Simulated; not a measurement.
## Two states of K2Nb2CrO7

```yaml
crystal:
  lattice:
    - [3.89174, 0.00000, 0.00000]
    - [1.97507, 10.83976, 0.00000]
    - [0.00000, 0.00000, 12.68036]
  atoms:
    - { symbol: Nb, position: [0.35512, 0.21037, 0.04046] }
    - { symbol: Nb, position: [0.57589, 0.82000, 0.09621] }
    - { symbol: O, position: [0.64691, 0.66021, 0.14093] }
    - { symbol: O, position: [0.30274, 0.37829, 0.02882] }
    - { symbol: O, position: [0.51784, 0.02234, 0.05928] }
    - { symbol: O, position: [0.57557, 0.88170, 0.25071] }
    - { symbol: O, position: [0.06546, 0.83412, 0.08990] }
    - { symbol: O, position: [0.40225, 0.22519, 0.21308] }
    - { symbol: O, position: [0.89889, 0.19189, 0.05557] }
    - { symbol: K, position: [0.14000, 0.66934, 0.29248] }
    - { symbol: K, position: [0.79224, 0.42349, 0.16523] }
    - { symbol: Cr, position: [0.00078, 0.03765, 0.21586] }
```

Method: PBEsol; PAW, plane waves to 420 eV, 5×2×1 (shifted by 0, 0.5, 0 steps) mesh, fermi-dirac occupations (width 0.0108 eV), atoms fixed.

State A: no moments (no spin polarisation). State B: Cr12 up (collinear spin).

**Question.** Compare the two self-consistent states.

**Answer.** State B is lower by 262.9 meV an atom at zero smearing; in free energy at this smearing B lies -261.9 meV an atom from A.

```
state  free energy (meV/atom)  largest moment in a small sphere (μB)  net moment (μB/cell)  gap on mesh (eV)  pressure (GPa)  largest force (eV/Å)
    A                   261.9                                   0.00                  0.00             metal            -4.1                  5.06
    B                     0.0                                   3.70                  4.00              0.15            -3.7                  5.20
```

Origin: a slab in vacuum, so it need not be a known compound. Caveats: the exchange-correlation potential is rough where the density is thin; an odd or shifted mesh can miss the band edges, so this level's true gap may be smaller; atoms or cell far from equilibrium; stress is the mean over slab and vacuum; correlation that this level lacks may open a gap in such a compound; the k mesh is coarse if the cell is a metal.

Of two timed runs behind this (inputs of 12 atoms), the shorter took 72 s of wall time and the longer 80 s, on 2 threads (processor not recorded). The program was a development build.
